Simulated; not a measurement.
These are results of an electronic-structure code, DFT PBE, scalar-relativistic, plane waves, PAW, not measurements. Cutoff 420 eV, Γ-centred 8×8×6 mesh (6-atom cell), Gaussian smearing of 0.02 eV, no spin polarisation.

Formation energies are uncorrected and count from the elements' standard states at the same level.

Task: Propose a candidate for a monoclinic semiconductor that holds Ba and 2 more elements, with a gap near 1.4 eV, a formation energy near −0.29 eV/atom and about 15 Å³ per atom, in a cell of 6 atoms.

Result: BaMgH₄, space group Cm (No. 8). Ba is surrounded by 10 H at 2.65–2.90 Å, 1 H at 3.15 Å and 2 Mg at 3.32 Å; Mg has 3 H at 1.85–1.94 Å, 2 H at 2.13 Å and 2 Ba at 3.32 Å; H on its first site has 1 Mg at 1.86 Å, 4 H at 2.42–2.49 Å and 3 Ba at 2.70–2.74 Å; around H on its second site lie 1 Mg at 1.94 Å, 3 H at 2.42–2.48 Å and 3 Ba at 2.65–2.68 Å; 2 more sites not described.

```
Ba Mg H
1.0
     3.68743   -2.12300    0.00000
     3.68743    2.12300    0.00000
    -0.88854    0.00000    5.72206
Ba Mg H
1 1 4
Direct
  0.62435 0.62435 0.99069
  0.17495 0.17495 0.43565
  0.31176 0.31176 0.19188
  0.98181 0.98181 0.16801
  0.65926 0.65926 0.45531
  0.24686 0.24686 0.75681
```

| Property | Result |
| --- | --- |
| Volume per atom | 14.93 Å³ |
| Density | 3.07 g/cm³ |
| Formation energy | −0.288 eV/atom |
| Gap on the 8×8×6 mesh of the 6-atom cell | 1.43 eV |

It was reached by relaxing an invented guess, and it needn't be the stable form of this composition. The answer needn't be unique; the calculation gave this one.

Kohn–Sham gaps at this level usually fall short of measured ones. With hydrogen, zero-point motion can shift formation energies by some tens of meV/atom. This cell was reached by moving the atoms of another relaxed cell at random and relaxing again, last within the group found; it had no such test of its own.

Wall time of the runs with 6 atoms in the input, where recorded: PBE single point, 3.9 s; PBE cell relaxation (2 runs), 28 to 86 s each. They ran on one thread of Intel Xeon 6975P-C (Granite Rapids). Launch command: `dft run input.yaml --threads 1 --pin off --max-ram 2048MiB --backend cpu --events-out ev --progress --plain --runs-dir out`. Each time covers all that its run computed. The hosts were shared with other jobs. The program was a development build.
